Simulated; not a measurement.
## Ca3P2: rattling a relaxed structure

It was reached by relaxing an invented guess, and it needn't be the stable form of this composition.

Level of theory: DFT PBE, scalar-relativistic, plane waves, PAW. Settings: cutoff 420 eV, Γ-centred mesh 6×6×6 on the computed 15-atom cell, Gaussian smearing of 0.02 eV; no spin polarisation.

The cell below (15 atoms, space group P312 (No. 149)) is relaxed within its symmetry.

```
Ca P
1.0
     8.44704    0.00000    0.00000
    -4.22352    7.31535    0.00000
     0.00000    0.00000    6.31093
Ca P
9 6
Direct
  0.68049 0.63292 0.23118
  0.36708 0.04757 0.23118
  0.95243 0.31951 0.23118
  0.36708 0.31951 0.76882
  0.95243 0.63292 0.76882
  0.68049 0.04757 0.76882
  0.33333 0.66667 0.00000
  0.00000 0.00000 0.50000
  0.33333 0.66667 0.50000
  0.03813 0.68976 0.25759
  0.31024 0.34837 0.25759
  0.65163 0.96187 0.25759
  0.31024 0.96187 0.74241
  0.65163 0.68976 0.74241
  0.03813 0.34837 0.74241
```

For the test it was strained at random (σ = 1.5 % a component), the atoms were moved at random (σ = 0.10 Å), and all was relaxed again on a coarse 4×3×3 mesh (in the run’s order of axes) with 0.20 eV smearing, with no symmetry imposed.

**Question.** Is the structure stable against such a distortion?

**Answer.** It returns, within 1 meV/atom of the unmoved cell on that mesh and with the same symmetry when read at 0.1 Å (P1 at 0.01 Å, so small strains and shifts remain). So it is stable against the distortions that fit this cell and that this random move excites. Modes that don't fit the cell aren't tested.

Wall time of the runs with 15 atoms in the input, where recorded: PBE single point, 14 s; PBE cell relaxation (2 runs), 2.2 to 4.1 min each. They ran on one thread of Intel Xeon 6975P-C (Granite Rapids). Launch command: `dft run input.yaml --threads 1 --pin off --max-ram 2560MiB --backend cpu --events-out ev --progress --plain --runs-dir out`. This isn't a like-for-like benchmark. The hosts were shared with other jobs. The program was a development build.
